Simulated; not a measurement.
The calculation used DFT PBE, scalar-relativistic, plane waves, PAW. Settings: cutoff 420 eV, Γ-centred meshes spaced at most about 0.3 Å⁻¹, and about 0.25 Å⁻¹ or finer for metals (2π included), Gaussian smearing. No spin polarisation.

All energies are static (0 K, no zero-point motion).

Compare these two cells of Mg2Ti3O3, each relaxed at this level.

A. Space group P-6m2 (No. 187), hexagonal, a = 6.536 Å, c = 2.778 Å. Around Mg on its first site lie 6 Ti at 2.71 Å, 2 Mg at 2.78 Å and 6 O at 3.27 Å; around Mg on its second site lie 6 O at 2.33 Å, 2 Mg at 2.78 Å and 6 Ti at 3.30 Å; around Ti lie 4 O at 2.22 Å, 2 Ti at 2.51 Å, 2 Mg at 2.71 Å, 2 Ti at 2.78 Å and 2 Mg at 3.30 Å; O has 4 Ti at 2.22 Å, 2 Mg at 2.33 Å, 2 O at 2.78 Å, 4 O at 3.23–3.31 Å and 2 Mg at 3.27 Å.

B. Space group P4/mmm (No. 123), tetragonal, a = 3.240 Å, c = 9.456 Å. Mg on its first site is surrounded by 2 O at 1.97 Å, 4 O at 2.29 Å and 8 Ti at 3.18 Å; Mg on its second site is surrounded by 4 Ti at 2.29 Å and 2 Ti at 2.52 Å; Ti on a site of symmetry 4mm is surrounded by 5 O at 2.21–2.30 Å, 1 Mg at 2.52 Å and 4 Mg at 3.18 Å; around Ti on a site of symmetry 4/mmm lie 4 Mg at 2.29 Å and 2 O at 2.75 Å; O on a site of symmetry 4mm has 1 Mg at 1.97 Å and 4 Ti at 2.30 Å; 1 more site not described.

Task: Which form is favoured at zero pressure, and by what margin per atom?

Result: A is lower, by 165 meV/atom. A has space group P-6m2 (No. 187), 12.9 Å³/atom and no gap on its mesh; B has space group P4/mmm (No. 123), 12.4 Å³/atom and no gap. Counting O atoms around Mg and Ti (those within 1.25 times the shortest such distance or 1.15 times the sum of covalent radii; a plus sign parts nearer from farther groups; the shortest distance is added where it is long for a bond; a slash parts the counts of unlike sites), A has Mg 6/6 from 3.3 Å, Ti 4 and B has Mg 2+4/8 from 3.6 Å, Ti 2 from 2.8 Å/5. The lower one is the more open, so pressure narrows the difference. Both come from invented guesses.

A magnetic state wasn't ruled out in cells without spin, among them P-6m2, P4/mmm. Cells relaxed within their symmetry can be saddle points.
